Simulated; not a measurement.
# Run, NaSb

input.yaml

```yaml
crystal:
  lattice:
    - [0.0, 3.693131, 3.693131]
    - [3.693131, 0.0, 3.693131]
    - [3.693131, 3.693131, 0.0]
  atoms:
    - { symbol: Sb, position: [0.5, 0.5, 0.5] }
    - { symbol: Sb, position: [0.75, 0.75, 0.75] }
    - { symbol: Na, position: [0.0, 0.0, 0.0] }
    - { symbol: Na, position: [0.25, 0.25, 0.25] }
  symmetry: { tolerance: 0.0003 }
kpoints:
  mp_grid: { grid: [3, 3, 3], shift: [0, 0, 0] }
magnetization:
  spin_polarized: false
scf:
  occupations: { method: fermi_dirac }
hamiltonian:
  pseudopotentials: { kind: paw }
  xc: pbe0
basis:
  ecutwfc: 420
  fft_grid_basis: typed
output:
  forces: true
  stress: true
  eigenvalues: true
  bader: true
  populations: true
  elf: true
  write_potential: true
  volumetric_format: npy
  dos:
    e_range: [-12, 8]
    de: 0.05
    projected: { site_lists: { Na: [Na], Sb: [Sb] } }
  write_density: true
```

Run as

```sh
dft run input.yaml --threads 2 --pin off --max-ram 5120MiB --backend cpu --events-out ev --progress --plain --runs-dir out
```

Output (shortened):

```
Warning: output.stress: scf.convergence.dr2_threshold = 1e-7 eV (the SCF's general default) is looser than the 4e-10 eV advised for a printed stress (1e-10 eV for each atom of the cell: 4).
Warning: output.stress: scf.exx.energy_threshold = 1e-6 eV is looser than the 4e-8 eV advised for a stress under a hybrid functional (1e-8 eV for each atom of the cell: 4). Every SCF of the exchange loop can meet its threshold on dr2 while the loop round them stops early: no threshold on dr2 bounds what that leaves in the stress. Set scf.exx.energy_threshold to 4e-8 eV or tighter.
Pseudopotentials: kind: paw
Pseudopotential: Sb, paw, valence charge 15, recommended cutoff 420 eV (normal), Sb.paw
Pseudopotential: Na, paw, valence charge 9, recommended cutoff 420 eV (normal), Na.paw
Functional definition: PBE0
  exchange = (1 - a)*pbe_x(kappa = kappa, mu = beta*pi^2/3) + a*exact_x
  correlation = pbe_c(beta = beta)
Crystal: 4 atoms, lattice volume = 100.743 Å³
Basis set: ecut = 420 eV, 1989 PW (Γ), exchange–correlation on 72×72×72 points (8 copies of the dense FFT grid, shifted against one another)
Bands: 29, of which v1, the nominal top of the filled ones, is band 24 counted from 1 (23 counted from 0)
Symmetry: 48 space group operations
Space group: Fd-3m (ITA 227), of the structure as read, at distance tolerance 1.4e-3 Å
k-points: 4 of 27
Initial density: superposition of atomic densities (neutral atoms: chi_scale 0, normalization atom), corrected by the library's trained network
Functional: x = pbe(κ = 0.804, μ = 0.2195), c = pbe(β = 0.0667), warm-up for x = 0.75 pbe(κ = 0.804, μ = 0.2195) + 0.25 exact, c = pbe(β = 0.0667)
Free energy (F): -15949.5362 eV
Frozen-core exchange: fock
Harris-Foulkes:  -15949.5362 eV  (|F-HF|=3.02e-10)
Internal energy: -15949.4951 eV  (E = F + TS)
E sigma→0 (E₀):  -15949.5156 eV
Entropy (-TS):   -0.0411 eV (-10.266 meV/atom)
Fermi energy:    8.3580 eV
--- Stress (GPa, compression-positive) ---
        1.5875       0.0000       0.0000
        0.0000       1.5875       0.0000
        0.0000       0.0000       1.5875
  P = ⅓ Tr σ = 1.5875 GPa (15.875 kbar)
--- Löwdin populations: 4 sites ---
  site symbol       q [e]
     0     Sb     15.4659
     1     Sb     15.4659
     2     Na      8.4104
     3     Na      8.4104
  spilling = 0.0052 (of n_electrons = 48.0000)
--- Bader charges: 4 sites ---
  site symbol  charge [e]  shift [e]
     0     Sb     -0.7829     0.0000
     1     Sb     -0.7829     0.0000
     2     Na      0.7829     0.0000
     3     Na      0.7829     0.0000
```

Origin: a known structure type with other elements, at an estimated volume, so it need not be a known compound. Caveats: the exchange threshold is loose for a stress; the SCF threshold is loose for a stress; hybrid functional on a coarse k mesh.

It took 17 s on 2 threads of Arm Neoverse V2 (shared host), peak memory 0.72 GiB, starting from the program's own first density.
